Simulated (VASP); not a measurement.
# CdSe: convergence, thermal conductivity by swapped velocities (Müller-Plathe)

CdSe, F-43m (no. 216), 448 atoms in the cell. PBE, reverse non-equilibrium molecular dynamics; PAW potentials Cd, Se (PBE set). VASP 6.6.1.

Wanted: thermal conductivity within 25 %.

Ensemble: NVE with velocity swaps; Target temperature (K): 300; Forces from: machine-learned force field; Force field trained on: 24 atoms, 2x2x1 mesh.

The series start from Steps between swaps: 100; Steps: 60000; Atoms in the cell: 320. Each series keeps the choices made before it, and each single choice may use up half of a tolerance. Times cover all steps of a run.

## Steps between swaps

| Steps between swaps | Thermal conductivity (W/(m K)) | Time (s) |
|---|---|---|
| 20 | 0.3638 | 499 |
| 50 | 0.3424 | 546 |
| 100 | 0.3286 | 508 |
| 200 (reference) | 0.3317 | 482 |

Chosen: 20, the loosest value from which every tighter one stays within half of the tolerance.

## Steps

| Steps | Thermal conductivity (W/(m K)) | Time (s) |
|---|---|---|
| 10000 | 0.4036 | 116 |
| 30000 | 0.3923 | 262 |
| 60000 (reference) | 0.3638 | 499 |
| 120000 | no result | 822 |

Chosen: 10000, the loosest value from which every tighter one stays within half of the tolerance (runs without a result left aside).

## Atoms in the cell

| Atoms in the cell | Thermal conductivity (W/(m K)) | Time (s) |
|---|---|---|
| 192 | 0.2887 | 81 |
| 320 | 0.4036 | 116 |
| 448 (reference) | 0.4815 | 147 |

Chosen: 448; the next looser run is off by more than half of the tolerance, so convergence isn't shown beyond this value.

## All choices together

| Input | Thermal conductivity (W/(m K)) | Time (s) |
|---|---|---|
| defaults: 10 slabs, a swap every 10 steps (naive) | – | – |
| chosen settings | 0.4535 | 459 |
| reference settings throughout | 0.383 | 656 |

The chosen settings stay within the tolerance of the reference run, but the reference itself isn't shown to be converged in: Atoms in the cell.

The joint check then changed Steps between swaps from 20 to 50; Steps from 10000 to 30000, and the input below holds these values.

## The input

INCAR.step1:
```
  ML_LMLFF = True
  ML_MODE = run
  IBRION = 0
  ISYM = 0
  ML_OUTBLOCK = 10
  TEBEG = 300
  TEEND = 300
  MDALGO = 3
  LANGEVIN_GAMMA = 10 10
  ISIF = 2
  NSW = 4000
  POTIM = 3.0
  RANDOM_SEED = 730337 0 0
```

INCAR.step2:
```
  ML_LMLFF = True
  ML_MODE = run
  IBRION = 0
  ISYM = 0
  ML_OUTBLOCK = 50
  TEBEG = 300
  TEEND = 300
  MDALGO = 1
  ANDERSEN_PROB = 0.0
  ISIF = 2
  NSW = 30000
  POTIM = 3.0
  RANDOM_SEED = 730337 0 0
  FMP_ACTIVE = .TRUE. .TRUE.
  FMP_DIRECTION = 3
  FMP_SNUMBER = 12
  FMP_SWAPNUM = 1
  FMP_PERIOD = 50
```

KPOINTS:
```
k-points
0
Gamma
  1 1 1
```

POSCAR.step1:
```
CdSe
1.0
   12.2810847944      0.0000000000      0.0000000000
    0.0000000000     12.2810847944      0.0000000000
    0.0000000000      0.0000000000     85.9675935608
Cd Se
224 224
Direct
    0.0000000000      0.0000000000      0.0000000000
    0.0000000000      0.0000000000      0.0714285714
    0.0000000000      0.0000000000      0.1428571429
    0.0000000000      0.0000000000      0.2142857143
    0.0000000000      0.0000000000      0.2857142857
    0.0000000000      0.0000000000      0.3571428571
    0.0000000000      0.0000000000      0.4285714286
    0.0000000000      0.0000000000      0.5000000000
    0.0000000000      0.0000000000      0.5714285714
    0.0000000000      0.0000000000      0.6428571429
    0.0000000000      0.0000000000      0.7142857143
    0.0000000000      0.0000000000      0.7857142857
    0.0000000000      0.0000000000      0.8571428571
    0.0000000000      0.0000000000      0.9285714286
    0.0000000000      0.5000000000      0.0000000000
    0.0000000000      0.5000000000      0.0714285714
    0.0000000000      0.5000000000      0.1428571429
    0.0000000000      0.5000000000      0.2142857143
    0.0000000000      0.5000000000      0.2857142857
    0.0000000000      0.5000000000      0.3571428571
    0.0000000000      0.5000000000      0.4285714286
    0.0000000000      0.5000000000      0.5000000000
    0.0000000000      0.5000000000      0.5714285714
    0.0000000000      0.5000000000      0.6428571429
    0.0000000000      0.5000000000      0.7142857143
    0.0000000000      0.5000000000      0.7857142857
    0.0000000000      0.5000000000      0.8571428571
    0.0000000000      0.5000000000      0.9285714286
    0.5000000000      0.0000000000      0.0000000000
    0.5000000000      0.0000000000      0.0714285714
    0.5000000000      0.0000000000      0.1428571429
    0.5000000000      0.0000000000      0.2142857143
    0.5000000000      0.0000000000      0.2857142857
    0.5000000000      0.0000000000      0.3571428571
    0.5000000000      0.0000000000      0.4285714286
    0.5000000000      0.0000000000      0.5000000000
    0.5000000000      0.0000000000      0.5714285714
    0.5000000000      0.0000000000      0.6428571429
    0.5000000000      0.0000000000      0.7142857143
    0.5000000000      0.0000000000      0.7857142857
    0.5000000000      0.0000000000      0.8571428571
    0.5000000000      0.0000000000      0.9285714286
    0.5000000000      0.5000000000      0.0000000000
    0.5000000000      0.5000000000      0.0714285714
    0.5000000000      0.5000000000      0.1428571429
    0.5000000000      0.5000000000      0.2142857143
    0.5000000000      0.5000000000      0.2857142857
    0.5000000000      0.5000000000      0.3571428571
    0.5000000000      0.5000000000      0.4285714286
    0.5000000000      0.5000000000      0.5000000000
    0.5000000000      0.5000000000      0.5714285714
    0.5000000000      0.5000000000      0.6428571429
    0.5000000000      0.5000000000      0.7142857143
    0.5000000000      0.5000000000      0.7857142857
    0.5000000000      0.5000000000      0.8571428571
    0.5000000000      0.5000000000      0.9285714286
    0.0000000000      0.2500000000      0.0357142857
    0.0000000000      0.2500000000      0.1071428571
    0.0000000000      0.2500000000      0.1785714286
    0.0000000000      0.2500000000      0.2500000000
    0.0000000000      0.2500000000      0.3214285714
    0.0000000000      0.2500000000      0.3928571429
    0.0000000000      0.2500000000      0.4642857143
    0.0000000000      0.2500000000      0.5357142857
    0.0000000000      0.2500000000      0.6071428571
    0.0000000000      0.2500000000      0.6785714286
    0.0000000000      0.2500000000      0.7500000000
    0.0000000000      0.2500000000      0.8214285714
    0.0000000000      0.2500000000      0.8928571429
[... 327 lines left out ...]
    0.3750000000      0.3750000000      0.3392857143
    0.3750000000      0.3750000000      0.4107142857
    0.3750000000      0.3750000000      0.4821428571
    0.3750000000      0.3750000000      0.5535714286
    0.3750000000      0.3750000000      0.6250000000
    0.3750000000      0.3750000000      0.6964285714
    0.3750000000      0.3750000000      0.7678571429
    0.3750000000      0.3750000000      0.8392857143
    0.3750000000      0.3750000000      0.9107142857
    0.3750000000      0.3750000000      0.9821428571
    0.3750000000      0.8750000000      0.0535714286
    0.3750000000      0.8750000000      0.1250000000
    0.3750000000      0.8750000000      0.1964285714
    0.3750000000      0.8750000000      0.2678571429
    0.3750000000      0.8750000000      0.3392857143
    0.3750000000      0.8750000000      0.4107142857
    0.3750000000      0.8750000000      0.4821428571
    0.3750000000      0.8750000000      0.5535714286
    0.3750000000      0.8750000000      0.6250000000
    0.3750000000      0.8750000000      0.6964285714
    0.3750000000      0.8750000000      0.7678571429
    0.3750000000      0.8750000000      0.8392857143
    0.3750000000      0.8750000000      0.9107142857
    0.3750000000      0.8750000000      0.9821428571
    0.8750000000      0.3750000000      0.0535714286
    0.8750000000      0.3750000000      0.1250000000
    0.8750000000      0.3750000000      0.1964285714
    0.8750000000      0.3750000000      0.2678571429
    0.8750000000      0.3750000000      0.3392857143
    0.8750000000      0.3750000000      0.4107142857
    0.8750000000      0.3750000000      0.4821428571
    0.8750000000      0.3750000000      0.5535714286
    0.8750000000      0.3750000000      0.6250000000
    0.8750000000      0.3750000000      0.6964285714
    0.8750000000      0.3750000000      0.7678571429
    0.8750000000      0.3750000000      0.8392857143
    0.8750000000      0.3750000000      0.9107142857
    0.8750000000      0.3750000000      0.9821428571
    0.8750000000      0.8750000000      0.0535714286
    0.8750000000      0.8750000000      0.1250000000
    0.8750000000      0.8750000000      0.1964285714
    0.8750000000      0.8750000000      0.2678571429
    0.8750000000      0.8750000000      0.3392857143
    0.8750000000      0.8750000000      0.4107142857
    0.8750000000      0.8750000000      0.4821428571
    0.8750000000      0.8750000000      0.5535714286
    0.8750000000      0.8750000000      0.6250000000
    0.8750000000      0.8750000000      0.6964285714
    0.8750000000      0.8750000000      0.7678571429
    0.8750000000      0.8750000000      0.8392857143
    0.8750000000      0.8750000000      0.9107142857
    0.8750000000      0.8750000000      0.9821428571
```

Commands (each step's output is kept before the next begins):
```
cat potpaw_PBE.64/Cd/POTCAR potpaw_PBE.64/Se/POTCAR > POTCAR
cp ../ML_FF ML_FF
cp INCAR.step1 INCAR
cp POSCAR.step1 POSCAR
mpirun -np 8 vasp_std > vasp.out
cp CONTCAR POSCAR
cp ../ML_FF ML_FF
cp INCAR.step2 INCAR
mpirun -np 8 vasp_std > vasp.out
```

Limits: the forces come from a machine-learned force field (ML_FF) trained on 24 atoms, 2x2x1 mesh in a run that isn't shown, not from a calculation at each step; phonons with free paths longer than the cell are missing, so the conductivity lies far below the bulk's, by a factor of ten to a hundred and more in good conductors, and single runs scatter by up to a third; cells of several lengths, 1/conductivity against 1/length, lead to the bulk value.

The chosen input took VASP 6.6.1 459 s on 8 cores (Intel Xeon Platinum 8488C (Sapphire Rapids)), a shared host.

## An input that fails: thermostat left on during the swaps

It runs to its end, but against the unchanged starting input it is off by 5489 % in the thermal conductivity.

Changes against the starting input:
```
(step 2)
- MDALGO = 1
- ANDERSEN_PROB = 0.0
+ MDALGO = 3
+ LANGEVIN_GAMMA = 20 20
```
